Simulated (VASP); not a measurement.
# InO: single point with PBE

InO, a sheet with vacuum:

```
CELL_PARAMETERS angstrom
7.10282 0.00000 0.00000
-1.77570 3.07561 0.00000
0.00000 0.00000 25.91362
ATOMIC_POSITIONS crystal
In 0.50000 0.00000 0.32019
In 0.00000 0.00000 0.32019
O 0.33333 0.33333 0.29725
O 0.83333 0.33333 0.29725
```

The cell was built by a generator and needn't be a form met in nature.

The cell isn't the ideal one: cell x2.

* Program: VASP 6.6.1
* Task: single point
* Functional: PBE
* Potentials or basis: VASP PAW PBE potentials, release 64 (In_d, O)
* Cutoff: 520 eV
* k mesh: 8 × 8 × 1
* Occupations: gaussian, width 0.2 eV
* Spin: no spin polarisation
* Dipole correction: yes
* Further INCAR settings: ALGO = Fast; EDIFF = 1e-06; NBANDS = 27

- Largest force: 0.034 eV/Å
- Band gap on the k mesh: none (metal or under the smearing width)
- Work function of the upper face: 3.71 eV
- Work function of the lower face: 4.50 eV

Forces on the atoms (eV/Å):
```
In  -0.004 -0.002  0.034
In  -0.004 -0.002  0.034
O    0.004  0.002 -0.034
O    0.004  0.002 -0.034
```

Levels at points of the mesh, in eV from the Fermi level:
```csv
k point,band 17,band 18,band 19,band 20,band 21,band 22
"(0.00, 0.00, 0.00)",-3.27,-3.27,-2.01,0.49,1.55,2.23
"(0.50, 0.00, 0.00)",-3.75,-3.75,-0.73,-0.73,2.58,2.58
"(0.00, 0.50, 0.00)",-3.47,-3.47,0.49,0.49,2.23,2.23
"(0.50, 0.50, 0.00)",-3.41,-3.41,0.46,0.46,3.78,3.78
```

Run time: 12 min on 1 thread of AMD EPYC 7R13 Processor (Zen 3), with other jobs on the host, peak memory 0.78 GiB.
